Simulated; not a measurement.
## Time and memory for LiH₂ClO

```yaml
crystal:
  lattice:
    - [3.7663012466, -3.8145750623, 0.0]
    - [3.7663012466, 3.8145750623, 0.0]
    - [0.0, 0.0, 7.5723340288]
  atoms:
    - { symbol: Li, position: [0.6791388261, 0.3208611739, 0.25] }
    - { symbol: Li, position: [0.3208611739, 0.6791388261, 0.75] }
    - { symbol: Li, position: [0.0, 0.0, 0.5] }
    - { symbol: Li, position: [0.0, 0.0, 0.0] }
    - { symbol: H, position: [0.7847125171, 0.4177618227, 0.5715500064] }
    - { symbol: H, position: [0.2152874829, 0.5822381773, 0.0715500064] }
    - { symbol: H, position: [0.4177618227, 0.7847125171, 0.4284499936] }
    - { symbol: H, position: [0.5822381773, 0.2152874829, 0.9284499936] }
    - { symbol: H, position: [0.2152874829, 0.5822381773, 0.4284499936] }
    - { symbol: H, position: [0.7847125171, 0.4177618227, 0.9284499936] }
    - { symbol: H, position: [0.5822381773, 0.2152874829, 0.5715500064] }
    - { symbol: H, position: [0.4177618227, 0.7847125171, 0.0715500064] }
    - { symbol: Cl, position: [0.2107565249, 0.2684558996, 0.25] }
    - { symbol: Cl, position: [0.7892434751, 0.7315441004, 0.75] }
    - { symbol: Cl, position: [0.2684558996, 0.2107565249, 0.75] }
    - { symbol: Cl, position: [0.7315441004, 0.7892434751, 0.25] }
    - { symbol: O, position: [0.7337834511, 0.2662165489, 0.5072022418] }
    - { symbol: O, position: [0.2662165489, 0.7337834511, 0.0072022418] }
    - { symbol: O, position: [0.2662165489, 0.7337834511, 0.4927977582] }
    - { symbol: O, position: [0.7337834511, 0.2662165489, 0.9927977582] }
kpoints:
  mp_grid: { grid: [4, 4, 3] }
scf:
  occupations: { method: fermi_dirac, width: 0.02 }
hamiltonian:
  xc: pbe
  pseudopotentials: { kind: paw }
output:
  forces: true
  stress: true
  populations: true
  efg:
    quadrupole_moments_barn: { Li: -0.0401, H: 0.00285783, Cl: -0.08112, O: -0.02558 }
    contact_densities: true
```

```sh
dft run input.yaml --threads 1 --pin off --max-ram 3072MiB --backend cpu --events-out ev --progress --plain --runs-dir out
```

It runs on 1 thread of Intel Xeon Platinum 8488C (Sapphire Rapids) (x86_64; 16 cores open to the job, memory cap 3.0 GiB, no GPU), a shared host with a load of 0.2 a core.

Problem. How much time and memory should be set aside?

Solution. About 9.6 s of wall time (9.5 s of CPU time) and 0.56 GiB. The run holds 72 valence electrons in 56 bands, about 4213 plane waves a k-point and 14 irreducible k-points, and took 7 SCF iterations. Times on a shared host vary by tens of per cent.
